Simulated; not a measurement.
Theory: DFT PBE, scalar-relativistic, plane waves, PAW. Settings: cutoff 420 eV, Γ-centred meshes spaced at most about 0.3 Å⁻¹, and about 0.25 Å⁻¹ or finer for metals (2π included), Gaussian smearing. No spin polarisation.

All energies are static (0 K, no zero-point motion).

**Question.** Order these relaxed structures of GaAs₂ by energy, lowest first, with the energy over the lowest of them.
A.

Space group P6/mmm (No. 191). a = 4.877 Å, b = 4.877 Å, c = 2.882 Å, α = 90.00°, β = 90.00°, γ = 120.00°
| atom | site | symmetry | x | y | z |
| --- | --- | --- | --- | --- | --- |
| Ga | 1a | 6/mmm | 0.0000 | 0.0000 | 0.0000 |
| As | 2d | -6m2 | 0.3333 | 0.6667 | 0.5000 |

B.

Space group Pa-3 (No. 205). a = 6.324 Å, b = 6.324 Å, c = 6.324 Å, α = 90.00°, β = 90.00°, γ = 90.00°
```tsv
atom	site	symmetry	x	y	z
Ga	4a	.-3.	0.0000	0.5000	0.5000
As	8c	.3.	0.8907	0.1093	0.6093
```

C.

Space group R-3m:H (No. 166). a = 4.027 Å, b = 4.027 Å, c = 32.450 Å, α = 90.00°, β = 90.00°, γ = 120.00°
| atom | site | symmetry | x | y | z |
| --- | --- | --- | --- | --- | --- |
| Ga | 6c | 3m | 0.0000 | 0.0000 | 0.7347 |
| As | 6c | 3m | 0.0000 | 0.0000 | 0.8157 |
| As | 6c | 3m | 0.6667 | 0.3333 | 0.7128 |

**Answer.** C (0 meV/atom), B (11 meV/atom), A (209 meV/atom). Forms: C R-3m; B pyrite type, Pa-3; A P6/mmm. Counting As atoms around Ga (those within 1.25 times the shortest such distance or 1.15 times the sum of covalent radii, 1.27 where that leaves under three; the shortest distance is added where it exceeds 1.18 times the sum of covalent radii): C has Ga 4; B has Ga 6; A has Ga 12 from 3.2 Å. C holds As–As nets (shortest 2.59 Å); B holds As–As pairs (shortest 2.40 Å) (bonds between like non-metal atoms; other contacts aren't counted). All come from invented guesses. The lowest form computed isn't among them: it has space group P-3m1 (No. 164), 25.5 Å³/atom and lies 34 meV/atom below the best shown.

The k mesh leaves some 4 meV/atom of noise in the energy of each metallic cell. No dispersion correction is applied, so the spacing and binding between layers, chains or molecules are poorly described (R-3m), and this can change margins and order among such cells. In P6/mmm an odd number of electrons in the primitive cell allows no gap without spin; a larger cell or a magnetic state could open one. Cells relaxed within their symmetry can be saddle points. Some candidate types were left out of the draw beforehand, so a known form may be missing.
